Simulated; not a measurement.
# What DFT gives for BaAlGeCl

```
Ba Al Ge Cl
1.0
     2.34129    4.05524    0.00000
    -2.34129    4.05524    0.00000
     0.00000    0.00000    5.62153
Ba Al Ge Cl
1 1 1 1
Cartesian
  0.0000 0.0000 0.0000
  0.0000 5.4070 3.0328
  0.0000 2.7035 2.5584
  0.0000 5.4070 4.8924
```

Level: PBE, no spin polarisation; 420 eV; 6×6×5 Γ-centred mesh; gaussian occupations (width 0.0148 eV); the program, fixed geometry.

What does the stress say?

The pressure is 10.4 GPa (compression positive), so with the atoms held at these fractions the cell would first expand; the forces are large, so a full relaxation may end otherwise. The principal stresses 3.7, 3.7, 23.9 GPa differ, so its shape would change too.

Which element gives electrons and which takes them?

Bader charges in e: Ba +1.33, Al +1.40, Ge -1.70, Cl -1.03. In the mean Al gives up most and Ge takes most.

Where is the largest force?

The largest is on Al2: 9.12 eV/Å, components (0.00, 0.00, -9.12). It makes 180° with the line to a nearest neighbour, Cl4 at 1.86 Å, pointing away from it.

What happens at the Fermi level?

It is a metal, with about 0.41 states/eV a cell as the mean within 0.25 eV of the Fermi level, mostly Ge p (72 %).

What is the formation energy?

-0.32 eV an atom against the elements' usual phases (free molecules for gases, crystals otherwise, with no correction for O₂ or N₂), so it is bound against them; other compounds may still compete. Relaxing would lower it.

Origin: a known structure type with other elements, at an estimated volume, so it need not be a known compound. Caveats: atoms or cell far from equilibrium.

Run time: the run behind this (4 atoms in its input) took 65 s (wall time) on one thread (processor not recorded). The program was a development build.
